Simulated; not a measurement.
A single layer of HfIBr after relaxation (a trial structure of the 1T type):

```
CELL_PARAMETERS angstrom
3.53909 0.00000 0.00000
-1.76955 3.06494 0.00000
0.00000 0.00000 32.00000
ATOMIC_POSITIONS crystal
Hf 0.00000 0.00000 0.50196
Br 0.33333 0.66667 0.56078
I 0.66667 0.33333 0.43726
```

Level of theory: DFT PBE+D3(BJ), scalar-relativistic, plane waves, PAW. Settings: cutoff 420 eV, Γ-centred mesh 15×15×1 on the computed 3-atom cell, Gaussian smearing of 0.10 eV; no spin polarisation. The sheet is isolated along c (Coulomb cut-off).

```yaml
Band_gap_on_the_sampled_k_points: none (metal)
Work_function: 3.66 eV (top face), 3.35 eV (bottom face)
Bader_charges_e: Hf1 1.34, Br2 -0.69, I3 -0.65
```

Path Γ–M–K–Γ, 16 steps a segment, one row in 2; levels in eV from the Fermi level, bands counted among those of the PAW valence electrons:

| k (1/Å) | point | band 23 | band 24 | band 25 | band 26 | band 27 | band 28 |
| --- | --- | --- | --- | --- | --- | --- | --- |
| 0.000 | Γ | -1.81 | -1.81 | -1.19 | 0.68 | 0.68 | 1.98 |
| 0.128 |  | -2.16 | -1.90 | -1.12 | 0.61 | 0.76 | 2.11 |
| 0.256 |  | -2.94 | -2.10 | -0.99 | 0.41 | 0.98 | 1.96 |
| 0.384 |  | -3.83 | -2.36 | -0.89 | 0.24 | 1.30 | 1.92 |
| 0.512 |  | -4.05 | -2.60 | -0.99 | 0.36 | 1.70 | 2.03 |
| 0.641 |  | -4.19 | -2.81 | -1.24 | 0.78 | 2.18 | 2.25 |
| 0.769 |  | -4.31 | -2.98 | -1.47 | 1.29 | 2.33 | 2.65 |
| 0.897 |  | -4.39 | -3.08 | -1.63 | 1.57 | 2.42 | 2.78 |
| 1.025 | M | -4.42 | -3.11 | -1.69 | 1.57 | 2.65 | 2.79 |
| 1.099 |  | -4.45 | -3.25 | -1.60 | 1.60 | 2.56 | 2.74 |
| 1.173 |  | -4.50 | -3.58 | -1.38 | 1.64 | 2.37 | 2.65 |
| 1.247 |  | -4.55 | -4.01 | -1.12 | 1.62 | 2.22 | 2.59 |
| 1.321 |  | -4.62 | -4.43 | -0.82 | 1.44 | 2.21 | 2.58 |
| 1.395 |  | -4.89 | -4.60 | -0.50 | 1.19 | 2.24 | 2.62 |
| 1.469 |  | -5.19 | -4.64 | -0.16 | 0.93 | 2.26 | 2.70 |
| 1.543 |  | -5.28 | -4.65 | 0.16 | 0.70 | 2.22 | 2.79 |
| 1.617 | K | -5.28 | -4.65 | 0.33 | 0.57 | 2.19 | 2.82 |
| 1.765 |  | -5.20 | -4.66 | 0.07 | 0.59 | 2.17 | 2.90 |
| 1.913 |  | -4.83 | -4.58 | -0.14 | 0.36 | 1.97 | 2.98 |
| 2.061 |  | -4.59 | -4.02 | -0.24 | 0.05 | 1.97 | 2.81 |
| 2.209 |  | -4.28 | -3.37 | -0.38 | -0.09 | 2.00 | 2.29 |
| 2.357 |  | -4.00 | -2.76 | -0.67 | 0.09 | 1.46 | 2.22 |
| 2.505 |  | -3.17 | -2.27 | -0.92 | 0.37 | 1.02 | 2.05 |
| 2.652 |  | -2.26 | -1.93 | -1.11 | 0.59 | 0.78 | 2.13 |
| 2.800 | Γ | -1.81 | -1.81 | -1.19 | 0.68 | 0.68 | 1.98 |

Spin-orbit coupling is left out, which matters for the bands of heavy elements.

Time and hardware: the PBE+D3(BJ) single point behind this (3 atoms in its input) needed 2.2 min of wall time on one thread (processor not recorded). The program was a development build.
